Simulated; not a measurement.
# Two states of Cs3Mn2S4

```xyz
9
Lattice="-0.0154 -0.0331 6.4867 7.7081 -0.0442 -0.0182 3.8216 6.9642 -3.2880" Properties=species:S:1:pos:R:3 pbc="T T T"
Mn    3.9789    6.8779   -1.6499
Mn    7.6670    0.0393    4.7904
S     5.1980    5.4726    3.1695
S     6.3705    1.4204    0.0904
S     1.4722    1.2326    3.2880
S    10.2595    5.6759    0.0101
Cs    8.9921    4.7152    3.1733
Cs    6.4586    4.7100   -0.0668
Cs    5.0721    2.2377    3.1177
```

Single point with PBE. Cutoff 420 eV, PAW datasets, 3×3×3 (shifted by 0, 0.5, 0 steps) k mesh, cold filling (width 0.0136 eV). The cell carries a charge of -1 e on a uniform background.

State A: Mn1 up, Mn2 down (collinear spin). State B: Mn1 up, Mn2 up (collinear spin).

Question: Which state is lower, and how do they differ?

Answer: State A is lower by 42.4 meV an atom at zero smearing.

| state | free energy (meV/atom) | largest moment in a small sphere (μB) | net moment (μB/cell) | gap on mesh (eV) | pressure (GPa) | largest force (eV/Å) |
| --- | --- | --- | --- | --- | --- | --- |
| A | 0.0 | 4.04 | 0.00 | 2.02 | n/a | 1.36 |
| B | 42.4 | 4.15 | 10.00 | 1.25 | n/a | 1.21 |

Origin: a cell with a point defect, so it need not be a known compound. Caveats: an odd or shifted mesh can miss the band edges, so this level's true gap may be smaller; charged cell with a uniform background.

Cost: of two timed runs behind this (inputs of 9 atoms), the shorter took 43 s of wall time and the longer 50 s, on 2 threads (processor not recorded). The program was a development build.
